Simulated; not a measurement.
MgCdTe2, ordered on the zincblende lattice (P-4m2) with 4 atoms a cell at its r2SCAN geometry, run at 2 levels of theory. (Calculated; non-magnetic; the phase may be known or hypothetical.)

The PBE+SOC input:
```yaml
crystal:
  lattice:
    - [4.6129369645, 0.0, 0.0]
    - [0.0, 4.6129369645, 0.0]
    - [0.0, 0.0, 6.485755527]
  atoms:
    - { symbol: Mg, position: [0.0, 0.0, 0.0] }
    - { symbol: Te, position: [0.0, 0.5, 0.2443026743] }
    - { symbol: Cd, position: [0.5, 0.5, 0.5] }
    - { symbol: Te, position: [0.5, 0.0, 0.7556973257] }
kpoints:
  mp_grid: { grid: [6, 6, 4] }
  band_path:
    path:
      - [0.0, 0.0, 0.0]
      - [0.0, 0.5, 0.0]
      - [0.5, 0.5, 0.0]
      - [0.0, 0.0, 0.5]
      - [0.0, 0.5, 0.5]
      - [0.5, 0.5, 0.5]
    npoints: 1
hamiltonian:
  xc: pbe
scf:
  occupations: { method: fixed }
  n_extra_bands: 10
magnetization:
  noncollinear: true
  spin_orbit: true
output:
  forces: true
  stress: true
  eigenvalues: true
```

Main results, then, where recorded, the levels near the gap in eV from the Fermi energy (columns number the bands from 0), one row a point of the path (Γ, X, M, Z, R, A):
```
Crystal: 4 atoms, lattice volume = 138.012 Å³
Symmetry: 8 space group operations + 8 with time reversal
Magnetic group: BNS 115.284 (UNI 944)
```
```
Basis set: ecut = 420 eV, 2717 PW (Γ)
k-points: 30 of 144 (time reversal used)
SCF 1 converged in 8 iterations: F = -24148.986943 eV  dr2 = 9.88e-8
Free energy (F): -24148.986943 eV
Fermi energy:    5.932498 eV
--- Forces (eV/Å), atoms counted from 1 ---
  atom   1  Mg      0.00000      0.00000      0.00000
  atom   2  Te      0.00000      0.00000    -0.02974
  atom   3  Cd      0.00000      0.00000      0.00000
  atom   4  Te      0.00000      0.00000      0.02974
--- Stress (GPa, compression-positive) ---
        0.894443       0.000000       0.000000
        0.000000       0.894443       0.000000
        0.000000       0.000000       0.886328
  P = ⅓ Tr σ = 0.8917 GPa (8.917 kbar)
```
```tsv
band_52	band_53	band_54	band_55	band_56	band_57	band_58	band_59	band_60	band_61	band_62	band_63	band_64	band_65	band_66	band_67
-1.956	-1.956	-1.590	-1.590	-0.850	-0.850	-0.027	-0.027	0.000	0.000	1.199	1.199	2.563	2.563	2.903	2.903
-3.057	-3.057	-2.220	-2.220	-1.933	-1.933	-0.973	-0.973	-0.758	-0.758	3.151	3.151	3.686	3.686	5.073	5.073
-3.521	-3.521	-1.944	-1.944	-1.881	-1.881	-1.554	-1.554	-1.522	-1.522	2.258	2.258	2.489	2.489	2.522	2.522
-2.194	-2.194	-1.455	-1.455	-1.282	-1.282	-0.943	-0.943	-0.782	-0.782	2.900	2.900	3.371	3.371	3.491	3.491
-3.775	-3.775	-1.198	-1.198	-1.042	-1.042	-0.669	-0.669	-0.500	-0.500	1.773	1.773	2.700	2.700	4.852	4.852
-3.295	-3.295	-2.621	-2.621	-2.131	-2.131	-1.982	-1.982	-1.914	-1.914	4.101	4.101	4.389	4.389	4.448	4.448
```

PBE+SOC gives a direct gap of 1.20 eV at Γ.

r2SCAN. Against the first input these blocks differ (the band path and keys that only write files left aside):
```yaml
hamiltonian:
  xc: r2scan
scf:
  occupations: { method: fixed }
  n_extra_bands: 5
```
(magnetization left out)

```
Basis set: ecut = 500 eV, 3547 PW (Γ)
k-points: 30 of 144 (time reversal used)
SCF 1 converged in 7 iterations: F = -24187.480754 eV  dr2 = 2.58e-8
Free energy (F): -24187.480754 eV
Fermi energy:    5.414057 eV
--- Forces (eV/Å), atoms counted from 1 ---
  atom   1  Mg      0.00000      0.00000      0.00000
  atom   2  Te      0.00000      0.00000    -0.00063
  atom   3  Cd      0.00000      0.00000      0.00000
  atom   4  Te      0.00000      0.00000      0.00063
--- Stress (GPa, compression-positive) ---
       -0.002462       0.000000       0.000000
        0.000000      -0.002462       0.000000
        0.000000       0.000000      -0.000572
  P = ⅓ Tr σ = -0.0018 GPa (-0.018 kbar)
```
```tsv
band_26	band_27	band_28	band_29	band_30	band_31	band_32	band_33
-1.535	-1.535	-0.041	0.000	0.000	2.002	3.150	3.618
-2.770	-1.834	-1.760	-0.762	-0.509	3.876	4.477	5.816
-3.228	-1.524	-1.484	-1.484	-1.452	2.881	3.095	3.095
-1.794	-1.063	-1.063	-0.687	-0.687	3.564	4.044	4.185
-3.524	-0.750	-0.658	-0.485	-0.453	2.481	3.534	5.583
-3.021	-2.197	-1.964	-1.775	-1.775	4.901	4.987	4.987
```

The r2SCAN gap is direct at Γ: 2.00 eV. The mean stress is close to zero (0.00 GPa).

Totals of different functionals, or with and without spin-orbit coupling, can't be compared.

Only the levels marked +SOC include spin-orbit coupling.

Cost: 5 timed runs behind this (inputs of 4 atoms) took 7.6 to 34 s of wall time each (median 16 s), on 2 threads (processor not recorded). Of these: PBE band structure, 7.6 s; r2SCAN single point, 8.5 s; PBE relaxation, 16 s; r2SCAN relaxation, 34 s. Launch command: `dft run input.yaml --threads 2 --pin off --max-ram 2211MiB --backend cpu --events-out ev --progress --plain --runs-dir out`. This isn't a like-for-like benchmark. The program was a development build.
